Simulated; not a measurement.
# Two states of NiH4Cl2O2

```
CELL_PARAMETERS angstrom
3.64966 4.22311 0.00000
3.64966 -4.22311 0.00000
0.56138 0.00000 -3.56052
ATOMIC_POSITIONS crystal
Ni 0.00000 0.00000 0.00000
Cl 0.24410 0.24410 0.42970
Cl 0.75590 0.75590 0.57030
O 0.23630 0.76370 0.00000
O 0.76370 0.23630 0.00000
H 0.39041 0.77050 0.85223
H 0.22950 0.60959 0.14777
H 0.60959 0.22950 0.14777
H 0.77050 0.39041 0.85223
```

Level: r2SCAN; 500 eV; 4×4×5 Γ-centred mesh; fermi-dirac occupations (width 0.0135 eV); the program, fixed geometry.

State A: Ni1 up (collinear spin). State B: no moments (no spin polarisation).

Q: Which state is lower, and how do they differ?

A: State A is lower by 186.1 meV an atom at zero smearing.

| state | free energy (meV/atom) | largest moment in a small sphere (μB) | net moment (μB/cell) | gap on mesh (eV) | pressure (GPa) | largest force (eV/Å) |
| --- | --- | --- | --- | --- | --- | --- |
| A | 0.0 | 1.64 | 2.00 | 2.47 | -0.3 | 1.24 |
| B | 185.7 | 0.00 | 0.00 | metal | -1.7 | 1.35 |

Origin: a known structure type with other elements, at an estimated volume, so it need not be a known compound. Caveats: an odd or shifted mesh can miss the band edges, so this level's true gap may be smaller; gaps of Fe, Co and Ni magnets come out low on these datasets; the k mesh is coarse if the cell is a metal.

Of two timed runs behind this (inputs of 9 atoms), the shorter needed 50 s of wall time and the longer 72 s, on 2 threads (processor not recorded). The program was a development build.
